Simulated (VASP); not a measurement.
Write the native input for VASP 6.6.1 that does the following.

```
Task                   : single point
Functional             : PBE
Potentials or basis    : VASP PAW PBE potentials, release 64 (Ti_sv, C)
Cutoff                 : 520 eV
k mesh                 : 8 × 4 × 4
Occupations            : gaussian, width 0.15 eV
Spin                   : no spin polarisation
Further INCAR settings : PREC = Normal; LREAL = Auto; ALGO = Fast; EDIFF = 1e-05; NBANDS = 68
```

The structure of Ti2C lies in POSCAR:

```
Ti2C
1.0
    1.5421880000      0.8903820000      4.8263600000
   -3.0843760000      1.7807640000      9.6527200000
    0.0000000000     -3.5615300000      9.6527200000
Ti C
8 4
Direct
    0.7453900000      0.3726950000      0.3726950000
    0.7453900000      0.3726950000      0.8726950000
    0.7453900000      0.8726950000      0.3726950000
    0.7453900000      0.8726950000      0.8726950000
    0.2546100000      0.1273050000      0.1273050000
    0.2546100000      0.1273050000      0.6273050000
    0.2546100000      0.6273050000      0.1273050000
    0.2546100000      0.6273050000      0.6273050000
    0.0000000000      0.0000000000      0.0000000000
    0.0000000000      0.0000000000      0.5000000000
    0.0000000000      0.5000000000      0.0000000000
    0.0000000000      0.5000000000      0.5000000000
```

The cell was built by a generator and needn't be a form met in nature.

One way to write it, as run:

INCAR

```
  ALGO = Fast
  EDIFF = 1E-5
  ENCUT = 520
  GGA = PE
  ISIF = 2
  ISMEAR = 0
  LASPH = T
  LCHARG = F
  LREAL = Auto
  LWAVE = F
  NBANDS = 68
  NELM = 80
  PREC = Normal
  SIGMA = 0.15
```

KPOINTS

```
k-points
0
Gamma
  8 4 4
```

Potentials or basis: VASP PAW PBE potentials, release 64 (Ti_sv, C).

Run with:

```sh
$ cat potpaw_PBE.64/Ti_sv/POTCAR potpaw_PBE.64/C/POTCAR > POTCAR
$ mpirun -np 1 vasp_std > vasp.out
```

It gave:

The pressure is -0.1 GPa. The largest force is 0.017 eV/Å and the band gap on the k mesh is none (metal or under the smearing width).

It took 24 min on 1 thread of AMD EPYC 9R45 96-Core Processor (Zen 5) (shared host), peak memory 0.48 GiB.
